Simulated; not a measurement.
MgTe in the wurtzite structure: an output whose functional has been blanked. The cell was relaxed with r2SCAN and then strained (xy shear, engineering strain (angle) -2.5 %), with the atoms relaxed again with r2SCAN; k points keep the names of the unstrained zone.

```
Mg Te
1.0
     4.57764   -0.05722    0.00000
    -2.33837    3.99296    0.00000
     0.00000    0.00000    7.45509
Mg Te
2 2
Direct
  0.33235 0.66655 0.99940
  0.66765 0.33345 0.49940
  0.34028 0.66696 0.37560
  0.65972 0.33304 0.87560
```

```
scf.n_extra_bands = 5 over 26 filled bands (N_el = 52.0): the run solves 31 bands
Pseudopotential: Mg, paw, valence charge 10, recommended cutoff 420 eV
Pseudopotential: Te, paw, valence charge 16, recommended cutoff 420 eV
Crystal: 4 atoms, lattice volume = 135.269 Å³
Basis set: ecut = 420 eV, 2657 PW (Γ)
Symmetry: 2 space group operations
Space group: P21 (ITA 4)
k-points: 60 of 144 (time reversal used)
NSCF: frozen V_eff on 6 k-points
SCF converged after 6 iterations
Free energy (F): -17811.041305 eV
Fermi energy:    5.560333 eV
--- Forces (eV/Å), atoms counted from 1 ---
  atom   1  Mg      0.00053      0.00007    -0.00204
  atom   2  Mg    -0.00053    -0.00007    -0.00204
  atom   3  Te      0.00154      0.00022      0.00198
  atom   4  Te    -0.00154    -0.00022      0.00198
--- Stress (GPa, compression-positive) ---
        0.682968       0.290493       0.000000
        0.290493       0.706739       0.000000
        0.000000       0.000000       0.658267
  P = ⅓ Tr σ = 0.6827 GPa (6.827 kbar)
--- Band table (eV; the first three rows and the last of 60) ---
  k-point 0: bands = […, 1.0898, 3.7548, 3.9039, 4.2581, 4.3060, 4.3527, 6.7646, 7.2906, 9.5115, 9.7161, …]
  k-point 1: bands = […, 1.4250, 3.5198, 3.8216, 3.9645, 4.1764, 4.2812, 7.4423, 7.4593, 9.5556, 9.7243, …]
  k-point 2: bands = […, 2.3232, 2.3232, 3.9915, 3.9915, 4.1174, 4.1174, 7.7650, 7.7650, 9.7934, 9.7934, …]
  k-point 59: bands = […, 1.1443, 1.1443, 3.4320, 3.4320, 3.5342, 3.5342, 7.5635, 7.5635, 8.6205, 8.6205, …]
```

Levels at the listed points, from bands.tsv (eV from the Fermi energy, bands near the gap, counted from 0):
```tsv
# k_distance	band_21	band_22	band_23	band_24	band_25	band_26	band_27	band_28	band_29
# fermi_ev = 5.560333
# [0, 0, 0] at k_distance = 0.000000
# [0.5, 0, 0] at k_distance = 0.801180
# [0.3333333333, 0.3333333333, 0] at k_distance = 1.253835
# [0, 0, 0.5] at k_distance = 2.270414
# [0.5, 0, 0.5] at k_distance = 3.071595
# [0.3333333333, 0.3333333333, 0.5] at k_distance = 3.524249
# levels_relative_to = fermi_ev
0.000	-1.806	-1.656	-1.302	-1.254	-1.208	1.204	1.730	3.951	4.156
0.801	-3.803	-3.187	-2.550	-2.193	-1.769	1.833	2.508	2.941	4.148
1.254	-3.781	-3.571	-2.647	-2.634	-2.600	2.309	4.406	4.434	4.913
2.270	-3.237	-1.569	-1.569	-1.443	-1.443	2.205	2.205	4.233	4.233
3.072	-4.351	-2.206	-2.206	-2.138	-2.138	1.959	1.959	3.004	3.004
3.524	-4.177	-3.158	-3.158	-1.868	-1.868	2.641	2.641	3.899	3.899
```
In order the rows are Γ, M, K, A, L, H.

Q: Which level of theory was used?
A. PBE
B. r2SCAN
C. LDA
D. r2SCAN0

A: A. PBE. There is no exchange loop, so no exact exchange. The PBE gap is direct at Γ: 2.41 eV. Within one family of functionals the choice rests on the size of the gap and stress, not on a line of the log.

Command: `dft run input.yaml --threads 4 --pin off --max-ram 4608MiB --backend cpu --events-out ev --progress --plain --runs-dir out`. It took 15 s on 4 threads of Intel(R) Xeon(R) Processor @ 2.50GHz (Skylake/Cascade Lake), with other jobs on the host; peak host memory 0.54 GiB.

Spin-unpolarised throughout; all numbers are computed.

No spin-orbit coupling is included; it can move band edges with weight on the heavy atoms by tenths of an eV.
